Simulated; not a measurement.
Relaxed bulk HfB, space group Fm-3m (No. 225):

```cif
data_structure
_symmetry_space_group_name_H-M 'Fm-3m'
_symmetry_Int_Tables_number 225
_cell_length_a 4.8338
_cell_length_b 4.8338
_cell_length_c 4.8338
_cell_angle_alpha 90.000
_cell_angle_beta 90.000
_cell_angle_gamma 90.000
_cell_volume 112.94
loop_
_atom_site_label
_atom_site_type_symbol
_atom_site_symmetry_multiplicity
_atom_site_Wyckoff_symbol
_atom_site_fract_x
_atom_site_fract_y
_atom_site_fract_z
_atom_site_occupancy
Hf1 Hf 4 b 0.50000 0.00000 0.00000 1
B1 B 4 a 0.00000 0.00000 0.00000 1
```

Miller indices refer to the conventional cell of Fm-3m (No. 225), a = 4.834 Å, b = 4.834 Å, c = 4.834 Å, α = 90.00°, β = 90.00°, γ = 90.00°.

The (111) slab of 8 planes, 9.8 Å thick with 15 Å of vacuum as cut; outer planes B (top) and Hf (bottom).

All numbers below come from DFT PBE, scalar-relativistic, plane waves, PAW. Cutoff 420 eV; k points 12×12×1 on the computed 8-atom cell (Γ-centred); Gaussian smearing, width 0.10 eV; no spin polarisation. The cell repeats along c with a dipole correction in the vacuum.

With the atoms at the bulk's places:

| Item | Value |
| --- | --- |
| Surface energy (mean of both faces) | 3.56 J/m² |
| Work function | 5.45 eV (top), 4.13 eV (bottom) |
| Dipole of the slab along +c, per cell | -0.0736 e·Å |

Task: What changes when all atoms relax?

Result: The energy falls by 0.217 J/m² a face, and the largest move is 0.16 Å.

- Surface energy (mean of both faces): 3.35 J/m²
- Work function: 5.40 eV (top), 4.06 eV (bottom)
- Dipole of the slab along +c, per cell: -0.0749 e·Å

```
plane (bottom to top)  atoms  spacing to next, bulk (Å)  relaxed (Å)  change (%)
                    1     Hf                      1.395        1.141       -18.2
                    2      B                      1.395        1.485        +6.4
                    3     Hf                      1.395        1.399        +0.3
                    4      B                      1.395        1.407        +0.8
                    5     Hf                      1.395        1.436        +2.9
                    6      B                      1.395        1.319        -5.5
                    7     Hf                      1.395        1.285        -7.9
                    8      B
```

Slabs this thin can still miss converged surface energies by a few hundredths of a J/m² and work functions by about a tenth of an eV.

Spin-orbit coupling is left out, which matters for the bands of heavy elements. The rocksalt structure is a prototype's; whether HfB takes it wasn't checked.

Worked out: the slab's 8 atoms lie 4.228 eV above the same atoms in the bulk. Shared over two faces of 10.12 Å² this is 208.9 meV/Å², and 1 eV/Å² is 16.02 J/m², which gives 3.35 J/m². The cut crosses 3 bonds a cell (neighbours within 10 % of the shortest distances), so each costs 1.41 eV on this count. The faces differ by 1.34 eV because the slab carries a dipole: a dipole layer of p per area A shifts the vacuum level by e·p/(ε0·A) = 180.95 V·Å × 0.0749 e·Å / 10.12 Å² = 1.34 eV.

Wall times, where recorded: PBE cell relaxation (2 atoms), 9.2 s; PBE single point (2 runs, 2 to 8 atoms), 1.2 to 24 s each; PBE relaxation (8 atoms), 2.4 min. They ran on 2 threads of Arm Neoverse V1. Launch command: `dft run input.yaml --threads 2 --pin off --max-ram 5632MiB --backend cpu --events-out ev --progress --plain --runs-dir out`. This isn't a like-for-like benchmark. The hosts were shared, so the times are rough. The program was a development build.
